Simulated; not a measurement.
Computed with an electronic-structure code, DFT PBE, scalar-relativistic, plane waves, PAW. Settings: cutoff 420 eV, Γ-centred meshes spaced at most about 0.3 Å⁻¹, and about 0.25 Å⁻¹ or finer for metals (2π included), Gaussian smearing. No spin polarisation.

These are static total energies at zero pressure.

Problem. Order these relaxed structures of Zn3SO2 by energy, lowest first, with the energy over the lowest of them.
A.

Space group P6_3mc (No. 186). a = 3.459 Å, b = 3.459 Å, c = 17.033 Å, α = 90.00°, β = 90.00°, γ = 120.00°
| atom | site | symmetry | x | y | z |
| --- | --- | --- | --- | --- | --- |
| Zn | 2a | 3m. | 0.0000 | 0.0000 | 0.9849 |
| Zn | 2b | 3m. | 0.3333 | 0.6667 | 0.1838 |
| Zn | 2b | 3m. | 0.6667 | 0.3333 | 0.3335 |
| S | 2a | 3m. | 0.0000 | 0.0000 | 0.1222 |
| O | 2b | 3m. | 0.3333 | 0.6667 | 0.3001 |
| O | 2b | 3m. | 0.6667 | 0.3333 | 0.4505 |

B.

Space group I4/mmm (No. 139). a = 3.388 Å, b = 3.388 Å, c = 13.139 Å, α = 90.00°, β = 90.00°, γ = 90.00°
| atom | site | symmetry | x | y | z |
| --- | --- | --- | --- | --- | --- |
| Zn | 2a | 4/mmm | 0.0000 | 0.0000 | 0.0000 |
| Zn | 4e | 4mm | 0.5000 | 0.5000 | 0.1800 |
| S | 2b | 4/mmm | 0.5000 | 0.5000 | 0.0000 |
| O | 4e | 4mm | 0.0000 | 0.0000 | 0.1709 |

C.

Space group P-3m1 (No. 164). a = 3.262 Å, b = 3.262 Å, c = 7.933 Å, α = 90.00°, β = 90.00°, γ = 120.00°
```tsv
atom	site	symmetry	x	y	z
Zn	2d	3m.	0.6667	0.3333	0.3023
Zn	1a	-3m.	0.0000	0.0000	0.0000
S	1b	-3m.	0.0000	0.0000	0.5000
O	2d	3m.	0.6667	0.3333	0.8503
```

Solution. A (0 meV/atom), C (214 meV/atom), B (225 meV/atom). Counting O or S atoms around Zn (for each partner element, those within 1.25 times its shortest distance or 1.15 times the sum of covalent radii, where it is the nearest in units of that sum or under 1.3; a plus sign parts groups by distance over the sum of covalent radii; the shortest distance is added where it exceeds 1.18 times the sum of covalent radii; a slash parts the counts of unlike sites): A has Zn 4; C has Zn 6/6 from 2.2 Å; B has Zn 2+4/4+2. All come from invented guesses.

For metals, differences of a few meV/atom aren't resolved. Cells relaxed within their symmetry can be saddle points. Some candidate types were left out of the draw beforehand, so a known form may be missing.
